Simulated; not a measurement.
**CeTe2 (UAs2 type): zero-pressure volume and bulk modulus with revPBE**

The task here is to estimate one member of a computed series from the others.

Method: DFT revPBE, scalar-relativistic, plane waves, PAW.

1 further run of the same task is left out (set aside as unsound or not needed). Runs told in other sessions of the task aren't counted.

**The starting structure**

It takes space group P4/nmm (No. 129, tetragonal). Conventional cell: a = 4.561 Å, b = 4.561 Å, c = 8.955 Å, α = 90.00°, β = 90.00°, γ = 90.00°. Ce (site symmetry 4mm) has 9 Te at 3.29 to 3.34 Å in its first shell of neighbours. Around Te (site symmetry 4mm) lie 5 Ce at 3.29 to 3.34 Å. Te (site symmetry -4m2) has 4 Te at 3.23 Å and 4 Ce at 3.31 Å in its first shell of neighbours.

Coordinates:

```cif
data_structure
_symmetry_space_group_name_H-M 'P 1'
_symmetry_Int_Tables_number 1
_cell_length_a 4.5615
_cell_length_b 4.5615
_cell_length_c 8.9549
_cell_angle_alpha 90.000
_cell_angle_beta 90.000
_cell_angle_gamma 90.000
_cell_volume 186.33
loop_
_atom_site_label
_atom_site_type_symbol
_atom_site_fract_x
_atom_site_fract_y
_atom_site_fract_z
_atom_site_occupancy
Ce1 Ce 0.50000 0.00000 0.26727 1
Ce2 Ce 0.00000 0.50000 0.73273 1
Te1 Te 0.50000 0.00000 0.63425 1
Te2 Te 0.00000 0.50000 0.36575 1
Te3 Te 0.00000 0.00000 0.00000 1
Te4 Te 0.50000 0.50000 0.00000 1
```

At PBE, an earlier run found -0.84 GPa for this cell of 31.054 Å³/atom (6×6×4 mesh), metallic.

The first run:

File input.yaml:

```yaml
crystal:
  lattice:
    - [4.5614798129, 0.0, 0.0]
    - [0.0, 4.5614798129, 0.0]
    - [0.0, 0.0, 8.9548864167]
  atoms:
    - { symbol: Ce, position: [0.5, 0.0, 0.2672728394] }
    - { symbol: Ce, position: [0.0, 0.5, 0.7327271606] }
    - { symbol: Te, position: [0.5, 0.0, 0.6342459972] }
    - { symbol: Te, position: [0.0, 0.5, 0.3657540028] }
    - { symbol: Te, position: [0.0, 0.0, 0.0] }
    - { symbol: Te, position: [0.5, 0.5, 0.0] }
basis:
  ecutwfc: 420
  ecutrho_ratio: 4
kpoints:
  mp_grid: { grid: [6, 6, 4] }
hamiltonian:
  xc: revpbe
scf:
  occupations: { method: gaussian, width: 0.05 }
output:
  forces: true
  stress: true
  eigenvalues: true
relax:
  f_tol: 0.02
  max_steps: 40
  cell: { stress_tol: 0.2, fix: [volume] }
```

The run is started by

```sh
> dft run input.yaml --threads 8 --pin off --max-ram 12288MiB --backend cpu --events-out ev --progress --plain --runs-dir out
```

Among the steps run: At the given cell; Stepping to 31.178 Å³/atom; Stepping to 31.258 Å³/atom; Volume × 0.98 of the new zero; Volume × 1.02 of the new zero; Volume × 0.96 of the new zero; Volume × 1.04 of the new zero.

One of the session's tables, all rows but one given; the rest of the session is left out.

It belongs to the step «Energy and pressure against volume». 

| volume (Å³/atom) | energy (meV/atom) | pressure (GPa) |
| --- | --- | --- |
| 30.008 | 8.13 | 2.20 |
| 30.633 | ? | ? |
| 31.258 | 0.00 | 0.01 |
| 31.883 | 1.96 | -0.92 |
| 32.508 | 7.39 | -1.76 |

**Question.** Estimate the row for volume (Å³/atom) = 30.633.

Worked estimate for «energy (meV/atom)». A straight line through the neighbours (30.008, 8.13) and (31.258, 0.00) gives 8.13 + (0.00 − 8.13) × (30.633 − 30.008) / (31.258 − 30.008) = 4.07; a parabola fitted to 3 rows on both sides gives 2.06.

**Answer.** energy (meV/atom): 1.91; pressure (GPa): 1.04. In «energy (meV/atom)» the line misses by +2.16 and the parabola by +0.15.

Wall time of the runs with 6 atoms in the input, where recorded: revPBE fixed-volume relaxation (7 runs), 8 to 15 s each; PBE fixed-volume relaxation, 30 s. They ran on 8 threads of Arm Neoverse V1. Each time covers all that its run computed. The hosts were shared with other jobs. The program was a development build.
